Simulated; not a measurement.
Crystal: GeSe.

```
Ge Se
1.0
     0.00000    3.17383    3.17383
     3.17383    0.00000    3.17383
     3.17383    3.17383    0.00000
Ge Se
1 1
Direct
  0.00000 0.00000 0.00000
  0.75000 0.75000 0.75000
```

The cell was built by a generator and needn't be a form met in nature.

| Item | Value |
| --- | --- |
| Program | unnamed code |
| Task | relaxation of cell and atoms |
| Functional | HSE03 |
| Potentials or basis | built-in PAW |
| Cutoff | 420 eV (not typed: the program's choice for these potentials) |
| k mesh | 4 × 4 × 4 |
| Occupations | fermi-dirac, width 0.05 eV |
| Spin | no spin polarisation |

At the start: volume 31.97 Å³/atom.

Where does the relaxation end?

It ends after 4 steps and the volume is 30.70 Å³/atom (-4.0 %); space group F-43m (No. 216, to 0.05 Å).

Step by step:
```tsv
step	energy change (eV)	largest force (eV/Å)	volume (Å³)
1	0.0000	0.0000	63.94
2	-0.0078	0.0000	61.79
3	-0.0080	0.0000	61.40
4	-0.0077	0.0000	61.40
```

Final structure:
```
Ge Se
1.0
     0.00000    3.13120    3.13120
     3.13120    0.00000    3.13120
     3.13120    3.13120    0.00000
Ge Se
1 1
Direct
  0.00000 0.00000 0.00000
  0.75000 0.75000 0.75000
```

Caveat: the k mesh is coarse (spacing up to 0.43 Å⁻¹), so the values aren't converged, least of all with exact exchange; the plane-wave basis is chosen anew once the cell has moved, so the energies of steps on either side of that aren't comparable; the PAW data sets come from PBE, with cores solved anew for the run's functional, which leaves a small shift of forces and pressure.

The HSE03 cell relaxation behind this (2 atoms in its input) took 21 s (wall time) on one NVIDIA H100 GPU, with 2 threads of AMD EPYC 7R13 (Zen 3). The host was shared with other jobs. The program was a development build.
